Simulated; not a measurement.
## Te2I3: competing structures

All numbers below come from DFT PBE, scalar-relativistic, plane waves, PAW. Settings: cutoff 420 eV, Γ-centred meshes spaced at most about 0.3 Å⁻¹, and about 0.25 Å⁻¹ or finer for metals (2π included), Gaussian smearing. No spin polarisation.

The zero of energy is the elements' standard structures at the same level; no fitted shifts are applied.

All energies are static (0 K, no zero-point motion). The comparison covers the computed candidates alone. The k mesh leaves some 4 meV/atom of noise in the energy of each metallic cell. No dispersion correction is applied, so the spacing and binding between layers, chains or molecules are poorly described (P4mm, R32), and this can change margins and order among such cells. These runs have no spin–orbit coupling, which can matter for I and Te. In R-3m, P4mm, P6/mmm, R32, Pm-3m an odd number of electrons in the primitive cell allows no gap without spin; a larger cell or a magnetic state could open one. The reference forms of I and Te are held partly by dispersion forces, which this level lacks.

Invented guesses were relaxed alike, and ends that match in structure were merged. ΔE counts from the first row. Coordination counts I atoms around Te (those within 1.25 times the shortest such distance or 1.15 times the sum of covalent radii; the shortest distance is added where it is long for a bond; a slash parts the counts of unlike sites). The ends were matched against large subsets of the Crystallography Open Database and the Materials Project, so a missing match doesn't prove that a structure is unreported.

```csv
#,reached from,type and space group,atoms,Å³/atom,coordination,ΔE (meV/atom),gap on mesh (eV),in databases
1,"Ni3Se2 type (R32), changed on relaxing",R-3m (No. 166),5,43.4,Te 3,0,0.00,no match
2,random cell,P4mm (No. 99),5,43.8,Te 1,85,0.00,no match
3,random cell,P6/mmm (No. 191),5,52.6,Te 6,86,0.00,no match
4,Ni3Se2 type (R32),R32 (No. 155),5,54.8,Te 3,254,0.00,no match
5,random cell,Pm-3m (No. 221),5,43.0,Te 6/12 from 4.2 Å,358,0.00,no match
6,Mg3P2 type (Pn-3m),Pn-3m (No. 224),10,45.6,Te 6 from 3.3 Å,369,0.00,no match
```

The lowest: Space group R-3m (No. 166), trigonal, a = 8.858 Å, c = 9.590 Å. Te is surrounded by 3 I at 3.00 Å and 1 Te at 3.24 Å; around I lie 2 Te at 3.00 Å. Its energy over the elements is +0.06 eV/atom. It can't be a ground state, since the elements alone are lower. An observed structure of this formula, if there is one, may be missing.

```yaml
crystal:
  lattice:
    - [4.42921, 2.55721, 3.19667]
    - [-4.42921, 2.55721, 3.19667]
    - [0.00000, -5.11441, 3.19667]
  atoms:
    - { symbol: Te, position: [0.33106, 0.33106, 0.33106] }
    - { symbol: Te, position: [0.66894, 0.66894, 0.66894] }
    - { symbol: I, position: [0.50000, 0.00000, 0.00000] }
    - { symbol: I, position: [0.00000, 0.50000, 0.00000] }
    - { symbol: I, position: [0.00000, 0.00000, 0.50000] }
```

The second: Space group P4mm (No. 99), tetragonal, a = 5.083 Å, c = 8.485 Å. Around Te lie 1 I at 2.68 Å, 4 Te at 3.59 Å and 2 I at 3.71 Å; I on a site of symmetry 2mm has 1 Te at 2.68 Å, 4 I at 3.59 Å and 2 I at 4.01 Å; around I on a site of symmetry 4mm lie 4 Te at 3.71 Å and 4 I at 4.01 Å. Counting I atoms around Te, the first has Te 3 and the second has Te 1. Cells relaxed within their symmetry can be saddle points. Some candidate types were left out of the draw beforehand, so a known form may be missing.
